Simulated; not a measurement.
Theory: DFT PBE, scalar-relativistic, plane waves, PAW. Settings: cutoff 420 eV, Γ-centred meshes spaced at most about 0.3 Å⁻¹, and about 0.25 Å⁻¹ or finer for metals (2π included), Gaussian smearing. No spin polarisation.

All energies are static (0 K, no zero-point motion).

Two relaxed structures of ScAl₂P₃:

A.

```cif
data_structure
_symmetry_space_group_name_H-M 'P4/mmm'
_symmetry_Int_Tables_number 123
_cell_length_a 3.4441
_cell_length_b 3.4441
_cell_length_c 8.4312
_cell_angle_alpha 90.000
_cell_angle_beta 90.000
_cell_angle_gamma 90.000
_cell_volume 100.01
loop_
_atom_site_label
_atom_site_type_symbol
_atom_site_symmetry_multiplicity
_atom_site_Wyckoff_symbol
_atom_site_fract_x
_atom_site_fract_y
_atom_site_fract_z
_atom_site_occupancy
Sc1 Sc 1 b 0.00000 0.00000 0.50000 1
Al1 Al 2 g 0.00000 0.00000 0.15812 1
P1 P 2 h 0.50000 0.50000 0.36417 1
P2 P 1 c 0.50000 0.50000 0.00000 1
```

B.

```cif
data_structure
_symmetry_space_group_name_H-M 'R-3m:H'
_symmetry_Int_Tables_number 166
_cell_length_a 5.4541
_cell_length_b 5.4541
_cell_length_c 11.9010
_cell_angle_alpha 90.000
_cell_angle_beta 90.000
_cell_angle_gamma 120.000
_cell_volume 306.59
loop_
_atom_site_label
_atom_site_type_symbol
_atom_site_symmetry_multiplicity
_atom_site_Wyckoff_symbol
_atom_site_fract_x
_atom_site_fract_y
_atom_site_fract_z
_atom_site_occupancy
Sc1 Sc 3 b 0.33333 0.66667 0.16667 1
Al1 Al 6 c 0.33333 0.66667 0.79297 1
P1 P 9 e 0.50000 0.50000 0.00000 1
```

Question: Which would you expect to be lower, and how large is the difference?

Answer: A is lower, by 239 meV/atom. A has space group P4/mmm (No. 123), 16.7 Å³/atom and no gap on its mesh; B has space group R-3m (No. 166), 17.0 Å³/atom and no gap. Counting P atoms around Al and Sc (those within 1.25 times the shortest such distance or 1.15 times the sum of covalent radii, 1.27 where that leaves under three; the shortest distance is added where it exceeds 1.18 times the sum of covalent radii), A has Sc 8, Al 8 from 2.8 Å and B has Sc 6, Al 9 from 2.9 Å. A holds P–P pairs (shortest 2.29 Å); in B the shortest P–P distance is 2.73 Å, near bonding range too. In A, Sc is surrounded by 8 P at 2.69 Å, 2 Al at 2.88 Å and 4 Sc at 3.44 Å; Al is surrounded by 1 Al at 2.67 Å, 4 P at 2.78 Å, 1 Sc at 2.88 Å, 4 P at 2.99 Å and 4 Al at 3.44 Å; P on a site of symmetry 4mm has 1 P at 2.29 Å, 4 Sc at 2.69 Å, 4 Al at 2.99 Å and 1 P at 3.07 Å; 1 more site not described. In B, Sc has 6 P at 2.53 Å and 6 Al at 3.19 Å; Al is surrounded by 3 P at 2.92 Å, 1 Al at 3.01 Å, 6 P at 3.11 Å, 3 Sc at 3.19 Å and 3 Al at 3.29 Å; around P lie 2 Sc at 2.53 Å, 4 P at 2.73 Å, 2 Al at 2.92 Å and 4 Al at 3.11 Å. Both come from invented guesses. The lowest form computed isn't among them: it has space group P-4m2 (No. 115), 16.9 Å³/atom and lies 127 meV/atom below the best shown.

Cells relaxed within their symmetry can be saddle points. Some structure types and database cells were kept out of the candidates from the start, so a known form may be missing.
